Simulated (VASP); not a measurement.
# CF4 in VASP: settings compared, part 2 of 2

VASP 6.6.1. Earlier steps stand in the parts before.

**4. Single point, PBE+D3(BJ)**

Contents of INCAR:

```
SYSTEM = CF4
  PREC = Accurate
  ENCUT = 250
  EDIFF = 1E-6
  ISMEAR = 0
  SIGMA = 0.01
  LREAL = .False.
  LASPH = .True.
  NELM = 100
  ALGO = Fast
  ISIF = 2
  LWAVE = .False.
  LCHARG = .False.
  GGA = PE
  IVDW = 12
  ISYM = 0
```

Contents of KPOINTS:

```
Automatic mesh
0
Gamma
  1 1 1
  0 0 0
```

Contents of POSCAR:

```
CF4                                     
1.0
   12.5430149288      0.0000000000      0.0000000000
    0.0000000000     13.0430149288      0.0000000000
    0.0000000000      0.0000000000     13.5430149288
  C               F             
     1     4
Selective dynamics
Direct
     0.4999999938000030    0.5038334516000020    0.5000000197999981   F   F   F
     0.4108550892852712    0.4697829931282892    0.4556695974732451   T   T   T
     0.4803397291935710    0.5202988281108399    0.5963033369459901   T   T   T
     0.5775192671164548    0.4332963787055970    0.4906425863438669   T   T   T
     0.5312876541221038    0.5919520167732998    0.4573850555596225   T   T   T
```

Potentials or basis: VASP PAW PBE potentials, release 64 (C, F).

Command:

```sh
> cat potpaw_PBE.64/C/POTCAR potpaw_PBE.64/F/POTCAR > POTCAR
> mpirun -np 4 vasp_gam > vasp.out
```

OUTCAR:

```text
SYSTEM = CF4
   PREC = Accurate
   ENCUT = 250
   EDIFF = 1E-6
   ISMEAR = 0
   LREAL = .False.
   LASPH = .True.
   NELM = 100
   ISIF = 2
   GGA = PE
   IVDW = 12
   ISYM = 0
 IVDW          = 12

 ion  position               nearest neighbor table
   1  0.500  0.504  0.500-   4 1.34   2 1.34   3 1.34   5 1.34
   2  0.411  0.470  0.456-   1 1.34
   3  0.480  0.520  0.596-   1 1.34
   4  0.578  0.433  0.491-   1 1.34
   5  0.531  0.592  0.457-   1 1.34

IMPORTANT INFORMATION: All symmetrisations will be switched off!
NOSYMM: (Re-)initialisation of all symmetry stuff for point group C_1.

----------------------------------------------------------------------------------------

                                     Primitive cell

  volume of cell :    2215.6201

  direct lattice vectors                    reciprocal lattice vectors
    12.543014929  0.000000000  0.000000000     0.079725649  0.000000000  0.000000000
     0.000000000 13.043014929  0.000000000     0.000000000  0.076669390  0.000000000
     0.000000000  0.000000000 13.543014929     0.000000000  0.000000000  0.073838802

  length of vectors
    12.543014929 13.043014929 13.543014929     0.079725649  0.076669390  0.073838802

  position of ions in fractional coordinates (direct lattice)
     0.499999994  0.503833452  0.500000020
     0.410855089  0.469782993  0.455669597
     0.480339729  0.520298828  0.596303337
     0.577519267  0.433296379  0.490642586
     0.531287654  0.591952017  0.457385056

  ion indices of the primitive-cell ions
   primitive index   ion index
                 1           1
                 2           2
                 3           3
                 4           4
                 5           5

----------------------------------------------------------------------------------------

 KPOINTS: Automatic mesh

Automatic generation of k-mesh.
 Grid dimensions read from file:
 generate k-points for:    1    1    1

 Generating k-lattice:

  Cartesian coordinates                     Fractional coordinates (reciprocal lattice)
     0.079725649  0.000000000  0.000000000     1.000000000  0.000000000  0.000000000
     0.000000000  0.076669390  0.000000000     0.000000000  1.000000000  0.000000000
     0.000000000  0.000000000  0.073838802     0.000000000  0.000000000  1.000000000

  Length of vectors
     0.079725649  0.076669390  0.073838802

  Shift w.r.t. Gamma in fractional coordinates (k-lattice)
     0.000000000  0.000000000  0.000000000

 Subroutine IBZKPT returns following result:
 ===========================================

 Found      1 irreducible k-points:

 Following reciprocal coordinates:
            Coordinates               Weight
  0.000000  0.000000  0.000000      1.000000
   k-points           NKPTS =      1   k-points in BZ     NKDIM =      1   number of bands    NBANDS=     20
   number of dos      NEDOS =    301   number of ions     NIONS =      5
   total plane-waves  NPLWV = 343000
   dimension x,y,z NGX =    70 NGY =   70 NGZ =   70
   dimension x,y,z NGXF=   140 NGYF=  140 NGZF=  140
   ions per type =               1   4
   NGX,Y,Z   is equivalent  to a cutoff of   9.28,  8.92,  8.59 a.u.
   NGXF,Y,Z  is equivalent  to a cutoff of  18.56, 17.84, 17.19 a.u.
 SYSTEM =  CF4
   PREC   = accura    normal or accurate (medium, high low for compatibility)
   ISTART =      0    job   : 0-new  1-cont  2-samecut
   ICHARG =      2    charge: 1-file 2-atom 10-const
   ISPIN  =      1    spin polarized calculation?
   LNONCOLLINEAR =      F non collinear calculations
   LSORBIT =      F    spin-orbit coupling
   LASPH  =      T    aspherical Exc in radial PAW
   ENCUT  =  250.0 eV  18.37 Ry    4.29 a.u.  16.17 16.82 17.46*2*pi/ulx,y,z
   NELM   =    100;   NELMIN=  2; NELMDL= -5     # of ELM steps
   EDIFF  = 0.1E-05   stopping-criterion for ELM
   LREAL  =      F    real-space projection
   EDIFFG = 0.1E-04   stopping-criterion for IOM
   NSW    =      0    number of steps for IOM
   IBRION =     -1    ionic relax: 0-MD 1-quasi-New 2-CG
   NFREE  =      0    steps in history (QN), initial steepest desc. (CG)
   ISIF   =      2    stress and relaxation
   ISYM   =      0    0-nonsym 1-usesym 2-fastsym
   POTIM  = 0.5000    time-step for ionic-motion
   TEBEG  =    0.0;   TEEND  =   0.0 temperature during run
   PSTRESS=    0.0 pullay stress
   NELECT =      32.0000    total number of electrons
   NUPDOWN=      -1.0000    fix difference up-down
   EMIN   =  10.00;   EMAX   =-10.00  energy-range for DOS
   EFERMI =   0.00;   METHOD = LEGACY
   ISMEAR =     0;   SIGMA  =   0.01  broadening in eV -4-tet -1-fermi 0-gaus
   EFERMI_NEDOS =   21; number of points for ismear=-14 and -15
   IALGO  =     68    algorithm
   IMIX   =      4    mixing-type and parameters
     AMIX     =   0.40;   BMIX     =  1.00
     AMIX_MAG =   1.60;   BMIX_MAG =  1.00
  volume/ion in A,a.u.               =     443.12      2990.35
  Fermi-wavevector in a.u.,A,eV,Ry     =   0.398682  0.753399  2.162607  0.158947
  Thomas-Fermi vector in A             =   1.346378
   LORBIT       =      0    0 simple, 1 ext, 2 COOP (PROOUT), +10 PAW based schemes
   GGA     = PE    functional components
   LHFCALC =     F    Hartree Fock is set to
   AEXX    =    0.0000 exact exchange contribution
   IVDW    =    12    specifies the selected vdW correction
   LEPSILON=     F    determine dielectric tensor
   LRPA    =     F    only Hartree local field effects (RPA)
 non-spin polarized calculation
 RMM-DIIS sequential band-by-band and
 Gauss-broadening in eV      SIGMA  =   0.01
  energy-cutoff  :      250.00
  volume of cell :     2215.62
 maximum number of plane-waves:      9944
 NGX is ok and might be reduce to    70
   NGX = 33   NGY = 33   NGZ = 35

 number of electron      31.9999966 magnetization

 Free energy of the ion-electron system (eV)
  ---------------------------------------------------
  ext. energy  EPLUGINS =         0.00000000
  ---------------------------------------------------
  free energy    TOTEN  =       -25.67761608 eV

  energy without entropy =      -25.67761608  energy(sigma->0) =      -25.67761608

 E-fermi : -10.7013     XC(G=0):  -0.7141

 val. band max:      -10.8397886627   @ k =   0.0000   0.0000   0.0000
 cond. band min:      -0.5666327133   @ k =   0.0000   0.0000   0.0000
 fundamental gap:     10.2731559494
 Fermi energy:       -10.7013462215

 k-point     1 :       0.0000    0.0000    0.0000
  band No.  band energies     occupation
      1     -35.3731      2.00000
      2     -32.5805      2.00000
      3     -32.5794      2.00000
      4     -32.5768      2.00000
      5     -18.8483      2.00000
      6     -16.2254      2.00000
[... 12 lines left out ...]
     19       0.4328      0.00000
     20       0.4914      0.00000

------------------------ aborting loop because EDIFF is reached ----------------------------------------

 Edisp (eV)   -0.04878

 E8    (eV) :    -0.0137

  FORCE on cell =-STRESS in cart. coord.  units (eV):
  Direction    XX          YY          ZZ          XY          YZ          ZX
  --------------------------------------------------------------------------------------
  -------------------------------------------------------------------------------------
  Total     -74.89791   -75.03758   -74.80527     0.01015    -0.02320     0.02613
  in kB     -54.16079   -54.26179   -54.09380     0.00734    -0.01678     0.01890
  external pressure =      -54.17 kB  Pullay stress =        0.00 kB

 VOLUME and BASIS-vectors are now :
 -----------------------------------------------------------------------------
  energy-cutoff  :      250.00
  volume of cell :     2215.62
      direct lattice vectors                 reciprocal lattice vectors
    12.543014929  0.000000000  0.000000000     0.079725649  0.000000000  0.000000000
     0.000000000 13.043014929  0.000000000     0.000000000  0.076669390  0.000000000
     0.000000000  0.000000000 13.543014929     0.000000000  0.000000000  0.073838802

 POSITION                                       TOTAL-FORCE (eV/Angst)
 -----------------------------------------------------------------------------------
      6.27151      6.57151      6.77151        -0.001850     -0.012616      0.016668
      5.15336      6.12739      6.17114         0.644246      0.259615      0.347305
      6.02491      6.78627      8.07574         0.162917     -0.146819     -0.807302
      7.24383      5.65149      6.64478        -0.573146      0.573794      0.094431
      6.66395      7.72084      6.19437        -0.232168     -0.673974      0.348898
 -----------------------------------------------------------------------------------
    total drift:                               -0.000940     -0.015899      0.004022

  FREE ENERGIE OF THE ION-ELECTRON SYSTEM (eV)
  ---------------------------------------------------
  free  energy   TOTEN  =       -25.7263918394 eV

  energy  without entropy=      -25.7263918394  energy(sigma->0) =      -25.72639184
```

Run time: 11 s. Hardware: 4 MPI ranks of Intel Xeon 6975P-C (Granite Rapids), shared host; peak memory 0.29 GiB.

The run converged, but a check on its numbers failed (symmetry, net force, bounds or a known fault of this set-up), so they aren't taken as properties of the molecule.

Caveat: the cutoff lies under the usual one of these potentials, so the numbers hold a large basis-set error.
